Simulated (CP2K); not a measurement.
# MoSe2 at PBE/SZV: moving one setting at a time

Which settings matter? One reference run, then one change at a time; some changes are unwise on purpose.

Method: PBE/SZV, atoms fixed, no spin polarisation, in CP2K 2026.2.

**1. The system as given**

Symmetry: R3m, No. 160, trigonal system. Conventional cell: a = 3.308 Å, b = 3.308 Å, c = 19.599 Å, α = 90.00°, β = 90.00°, γ = 120.00°. Mo (site symmetry 3m) has 6 Se at 2.53 Å as nearest neighbours. Se (site symmetry 3m) is surrounded by 3 Mo at 2.53 Å.

As a file:

```
CELL_PARAMETERS angstrom
6.80662 0.00000 0.00000
6.00262 3.20913 0.00000
6.00262 1.50385 2.83495
ATOMIC_POSITIONS crystal
Mo 0.99998 0.99998 0.99998
Se 0.41783 0.41783 0.41783
Se 0.24886 0.24886 0.24886
```

The structure type (3R (MoS2) bulk) is imposed and need not be the compound's stable one.

**2. The reference run**

A small atomic basis brings errors of its own in gap and pressure, and the grid adds noise to the pressure.

Input file run.inp:

```
&GLOBAL
 PROJECT run
 RUN_TYPE ENERGY_FORCE
 PRINT_LEVEL LOW
&END GLOBAL
&FORCE_EVAL
 METHOD QS
 STRESS_TENSOR ANALYTICAL
 &DFT
  BASIS_SET_FILE_NAME BASIS_MOLOPT
  POTENTIAL_FILE_NAME GTH_POTENTIALS
  &QS
   EXTRAPOLATION USE_GUESS
  &END QS
  &MGRID
   CUTOFF 350
   REL_CUTOFF 50
  &END MGRID
  &XC
   &XC_FUNCTIONAL PBE
   &END XC_FUNCTIONAL
  &END XC
  &KPOINTS
   SCHEME MONKHORST-PACK 5 5 5
   SYMMETRY F
   FULL_GRID F
  &END KPOINTS
  &SCF
   ADDED_MOS 9
   EPS_SCF 1e-6
   MAX_SCF 80
   &DIAGONALIZATION
   &END DIAGONALIZATION
   &MIXING
    METHOD BROYDEN_MIXING
    ALPHA 0.3
   &END MIXING
   &SMEAR
    METHOD FERMI_DIRAC
    ELECTRONIC_TEMPERATURE [K] 232
   &END SMEAR
   &PRINT
    &ITERATION_INFO
    &END ITERATION_INFO
   &END PRINT
  &END SCF
  &PRINT
   &BAND_STRUCTURE
    FILE_NAME bands.bs
    ADDED_MOS 6
    &KPOINT_SET
     UNITS B_VECTOR
     SPECIAL_POINT 0.00000000 0.00000000 0.00000000
     NPOINTS 0
    &END KPOINT_SET
    &KPOINT_SET
     UNITS B_VECTOR
     SPECIAL_POINT -0.50000000 -0.50000000 -0.50000000
     NPOINTS 0
    &END KPOINT_SET
    &KPOINT_SET
     UNITS B_VECTOR
     SPECIAL_POINT -0.50000000 -0.18091285 -0.81908715
     NPOINTS 0
    &END KPOINT_SET
    &KPOINT_SET
     UNITS B_VECTOR
     SPECIAL_POINT -0.18091285 0.18091285 -0.50000000
     NPOINTS 0
    &END KPOINT_SET
    &KPOINT_SET
     UNITS B_VECTOR
     SPECIAL_POINT 0.00000000 0.00000000 -0.50000000
     NPOINTS 0
    &END KPOINT_SET
    &KPOINT_SET
     UNITS B_VECTOR
     SPECIAL_POINT 0.00000000 0.34045643 -0.34045643
     NPOINTS 0
    &END KPOINT_SET
    &KPOINT_SET
     UNITS B_VECTOR
     SPECIAL_POINT -0.34045643 0.00000000 -0.65954357
     NPOINTS 0
    &END KPOINT_SET
    &KPOINT_SET
     UNITS B_VECTOR
     SPECIAL_POINT -0.50000000 0.00000000 -0.50000000
     NPOINTS 0
    &END KPOINT_SET
    &KPOINT_SET
     UNITS B_VECTOR
     SPECIAL_POINT 0.00000000 0.18750000 -0.18750000
     NPOINTS 0
    &END KPOINT_SET
    &KPOINT_SET
     UNITS B_VECTOR
     SPECIAL_POINT -0.16282157 0.16282157 -0.50000000
     NPOINTS 0
    &END KPOINT_SET
   &END BAND_STRUCTURE
  &END PRINT
 &END DFT
 &SUBSYS
  &CELL
   A 6.80661565 0.00000000 0.00000000
   B 6.00262370 3.20913155 0.00000000
   C 6.00262370 1.50385270 2.83495192
  &END CELL
  &COORD
   SCALED
   Mo -0.00002181 -0.00002181 -0.00002181
   Se 0.41782925 0.41782925 0.41782925
   Se 0.24885923 0.24885923 0.24885923
  &END COORD
  &KIND Mo
   BASIS_SET SZV-MOLOPT-SR-GTH
   POTENTIAL GTH-PBE
  &END KIND
  &KIND Se
   BASIS_SET SZV-MOLOPT-SR-GTH
   POTENTIAL GTH-PBE
  &END KIND
 &END SUBSYS
 &PRINT
  &STRESS_TENSOR
  &END STRESS_TENSOR
  &FORCES
  &END FORCES
 &END PRINT
&END FORCE_EVAL
```

Run with:

```console
> cp2k.psmp -i run.inp
```

The program printed, shortened:

```text
[...]
 CP2K| version string:                                       CP2K version 2026.2
[...]
                             - Atoms:                                          3
[...]
                             - Spherical basis functions:                     18
[...]
 Number of electrons:                                                         26
[...]
     1 NoMix/Diag. 0.30E+00    0.8     0.88399167       -87.2193578926 -8.72E+01
[...]
    12 Broy./Diag. 0.30E+00    1.4     0.00000064       -87.0077751854  1.63E-06
  *** SCF run converged in    12 steps ***
[...]
  Overlap energy of the core charge distribution:               0.00000000008449
  Self energy of the core charge distribution:               -168.40788937088979
  Core Hamiltonian energy:                                     39.49665226083197
  Hartree energy:                                              54.20964998470735
  Exchange-correlation energy:                                -12.30618806013019
  Electronic entropic energy:                                  -0.00000000000018
  Fermi energy:                                                 0.34025697633448
  Total energy:                                               -87.00777518539638
  Total energy (extrapolated to T->0):                        -87.00777518539630
[...]
 ENERGY| Total FORCE_EVAL ( QS ) energy [hartree]            -87.007770504920629
 FORCES| Atomic forces [hartree/bohr]
 FORCES|   Atom     x               y               z               |f|
 FORCES|      1 -1.88093769E-04 -4.71208155E-05 -2.83666521E-05   1.95970162E-04
 FORCES|      2  2.81238514E-02  7.04598618E-03  4.23831889E-03   2.93011994E-02
 FORCES|      3 -2.79360419E-02 -6.99893656E-03 -4.20999507E-03   2.91055254E-02
 FORCES| Sum    -2.84206755E-07 -7.12025338E-08 -4.28294922E-08
 FORCES| Total atomic force                                       2.96104113E-07
 STRESS| Analytical stress tensor [bar]
 STRESS|                        x                   y                   z
 STRESS|      x        1.52185096363E+05   1.75521768579E+03   1.05580299344E+03
 STRESS|      y        1.75521768579E+03   1.45618152911E+05   2.64412576284E+02
 STRESS|      z        1.05580299344E+03   2.64412576284E+02   1.45338318469E+05
 STRESS| 1/3 Trace                                             1.47713855914E+05
 STRESS| Determinant                                           3.22021003777E+15
[...]
```

Run time: 19 s. Hardware: 2 threads of Arm Neoverse V1, shared host; peak memory 0.42 GiB.

Gap 0.66 eV; pressure 14.8 GPa.

**3. Change: ELECTRONIC_TEMPERATURE = 50**

Edit run.inp of step 2 so:

```diff
@@ -39,3 +39,3 @@
     METHOD FERMI_DIRAC
-    ELECTRONIC_TEMPERATURE [K] 232
+    ELECTRONIC_TEMPERATURE [K] 50
    &END SMEAR
```

Run with:

```console
> cp2k.psmp -i run.inp
```

The program printed, shortened:

```text
[...]
 CP2K| version string:                                       CP2K version 2026.2
[...]
                             - Atoms:                                          3
[...]
                             - Spherical basis functions:                     18
[...]
 Number of electrons:                                                         26
[...]
     1 NoMix/Diag. 0.30E+00    0.8     0.88399167       -87.2193578926 -8.72E+01
[...]
    12 Broy./Diag. 0.30E+00    1.4     0.00000064       -87.0077751854  1.63E-06
  *** SCF run converged in    12 steps ***
[...]
  Overlap energy of the core charge distribution:               0.00000000008449
  Self energy of the core charge distribution:               -168.40788937088979
  Core Hamiltonian energy:                                     39.49665226082217
  Hartree energy:                                              54.20964998471226
  Exchange-correlation energy:                                -12.30618806012659
  Electronic entropic energy:                                  -0.00000000000000
  Fermi energy:                                                 0.34387952060495
  Total energy:                                               -87.00777518539745
  Total energy (extrapolated to T->0):                        -87.00777518539745
[...]
 ENERGY| Total FORCE_EVAL ( QS ) energy [hartree]            -87.007770504922874
 FORCES| Atomic forces [hartree/bohr]
 FORCES|   Atom     x               y               z               |f|
 FORCES|      1 -1.88093770E-04 -4.71208158E-05 -2.83666523E-05   1.95970163E-04
 FORCES|      2  2.81238514E-02  7.04598618E-03  4.23831889E-03   2.93011994E-02
 FORCES|      3 -2.79360419E-02 -6.99893656E-03 -4.20999507E-03   2.91055254E-02
 FORCES| Sum    -2.84208105E-07 -7.12028710E-08 -4.28297349E-08
 FORCES| Total atomic force                                       2.96105525E-07
 STRESS| Analytical stress tensor [bar]
 STRESS|                        x                   y                   z
 STRESS|      x        1.52185096367E+05   1.75521768809E+03   1.05580299528E+03
 STRESS|      y        1.75521768809E+03   1.45618152908E+05   2.64412577031E+02
 STRESS|      z        1.05580299528E+03   2.64412577031E+02   1.45338318466E+05
 STRESS| 1/3 Trace                                             1.47713855914E+05
 STRESS| Determinant                                           3.22021003773E+15
[...]
```

It took 19 s on 2 threads of Arm Neoverse V1, shared host; peak memory 0.42 GiB.

Against the reference run the gap moves by 0.00 eV and the energy by 0.0 meV/atom.

**4. Change: KPOINTS = 4x4x4**

Edit run.inp of step 3 so:

```diff
@@ -23,3 +23,3 @@
   &KPOINTS
-   SCHEME MONKHORST-PACK 5 5 5
+   SCHEME MONKHORST-PACK 4 4 4
    SYMMETRY F
@@ -39,3 +39,3 @@
     METHOD FERMI_DIRAC
-    ELECTRONIC_TEMPERATURE [K] 50
+    ELECTRONIC_TEMPERATURE [K] 232
    &END SMEAR
```

Run with:

```console
> cp2k.psmp -i run.inp
```

The program printed, shortened:

```text
[...]
 CP2K| version string:                                       CP2K version 2026.2
[...]
                             - Atoms:                                          3
[...]
                             - Spherical basis functions:                     18
[...]
 Number of electrons:                                                         26
[...]
     1 NoMix/Diag. 0.30E+00    0.8     2.10822043       -87.2193578926 -8.72E+01
[...]
    12 Broy./Diag. 0.30E+00    1.4     0.00000083       -87.0095302870  5.39E-06
  *** SCF run converged in    12 steps ***
[...]
  Overlap energy of the core charge distribution:               0.00000000008449
  Self energy of the core charge distribution:               -168.40788937088979
  Core Hamiltonian energy:                                     39.49000972078048
  Hartree energy:                                              54.21361600176004
  Exchange-correlation energy:                                -12.30526663869644
  Electronic entropic energy:                                  -0.00000000000003
  Fermi energy:                                                 0.34135034879182
  Total energy:                                               -87.00953028696124
  Total energy (extrapolated to T->0):                        -87.00953028696122
[...]
 ENERGY| Total FORCE_EVAL ( QS ) energy [hartree]            -87.009526846944013
 FORCES| Atomic forces [hartree/bohr]
 FORCES|   Atom     x               y               z               |f|
 FORCES|      1 -1.57665725E-04 -3.95174907E-05 -2.37813895E-05   1.64273148E-04
 FORCES|      2  3.05085140E-02  7.64342329E-03  4.59768287E-03   3.17856891E-02
 FORCES|      3 -3.03511464E-02 -7.60398049E-03 -4.57394641E-03   3.16217266E-02
 FORCES| Sum    -2.98143309E-07 -7.46941372E-08 -4.49298584E-08
 FORCES| Total atomic force                                       3.10624112E-07
 STRESS| Analytical stress tensor [bar]
 STRESS|                        x                   y                   z
 STRESS|      x        1.63250057364E+05   7.30668489866E+03   4.39512535859E+03
 STRESS|      y        7.30668489866E+03   1.35915383611E+05   1.10103445721E+03
 STRESS|      z        4.39512535859E+03   1.10103445721E+03   1.34747790501E+05
 STRESS| 1/3 Trace                                             1.44637743825E+05
 STRESS| Determinant                                           2.97986359049E+15
[...]
```

Wall time 19 s (2 threads of Arm Neoverse V1, shared host); peak memory 0.42 GiB.

Against the reference run the gap moves by 0.00 eV and the energy by -15.9 meV/atom.

**5. Change: REL_CUTOFF = 30**

Edit run.inp of step 4 so:

```diff
@@ -16,3 +16,3 @@
    CUTOFF 350
-   REL_CUTOFF 50
+   REL_CUTOFF 30
   &END MGRID
@@ -23,3 +23,3 @@
   &KPOINTS
-   SCHEME MONKHORST-PACK 4 4 4
+   SCHEME MONKHORST-PACK 5 5 5
    SYMMETRY F
```

Run with:

```console
> cp2k.psmp -i run.inp
```

The program printed, shortened:

```text
[...]
 CP2K| version string:                                       CP2K version 2026.2
[...]
                             - Atoms:                                          3
[...]
                             - Spherical basis functions:                     18
[...]
 Number of electrons:                                                         26
[...]
     1 NoMix/Diag. 0.30E+00    0.6     0.88391534       -87.2193957703 -8.72E+01
[...]
    12 Broy./Diag. 0.30E+00    1.0     0.00000064       -87.0078240363  1.80E-06
  *** SCF run converged in    12 steps ***
[...]
  Overlap energy of the core charge distribution:               0.00000000008449
  Self energy of the core charge distribution:               -168.40788937088979
  Core Hamiltonian energy:                                     39.49659297696288
  Hartree energy:                                              54.20971899709440
  Exchange-correlation energy:                                -12.30624663957071
  Electronic entropic energy:                                  -0.00000000000018
  Fermi energy:                                                 0.34027190216308
  Total energy:                                               -87.00782403631888
  Total energy (extrapolated to T->0):                        -87.00782403631879
[...]
 ENERGY| Total FORCE_EVAL ( QS ) energy [hartree]            -87.007819253023357
 FORCES| Atomic forces [hartree/bohr]
 FORCES|   Atom     x               y               z               |f|
 FORCES|      1 -5.18406001E-05 -1.29849622E-05 -7.83327580E-06   5.40131213E-05
 FORCES|      2  2.80907030E-02  7.03768143E-03  4.23332342E-03   2.92666633E-02
 FORCES|      3 -2.79210760E-02 -6.99518713E-03 -4.20773970E-03   2.90899330E-02
 FORCES| Sum     1.17786440E-04  2.95093389E-05  1.77504432E-05
 FORCES| Total atomic force                                       1.22717255E-04
 STRESS| Analytical stress tensor [bar]
 STRESS|                        x                   y                   z
 STRESS|      x        1.53546844661E+05   2.07897346749E+03   1.25054840967E+03
 STRESS|      y        2.07897346749E+03   1.45768742314E+05   3.13202642374E+02
 STRESS|      z        1.25054840967E+03   3.13202642374E+02   1.45437144406E+05
 STRESS| 1/3 Trace                                             1.48250910460E+05
 STRESS| Determinant                                           3.25435222760E+15
[...]
```

Wall time 14 s (2 threads of Arm Neoverse V1, shared host); peak memory 0.42 GiB.

Against the reference run the gap moves by 0.00 eV and the energy by -0.4 meV/atom.

[end of part 1 of 2]
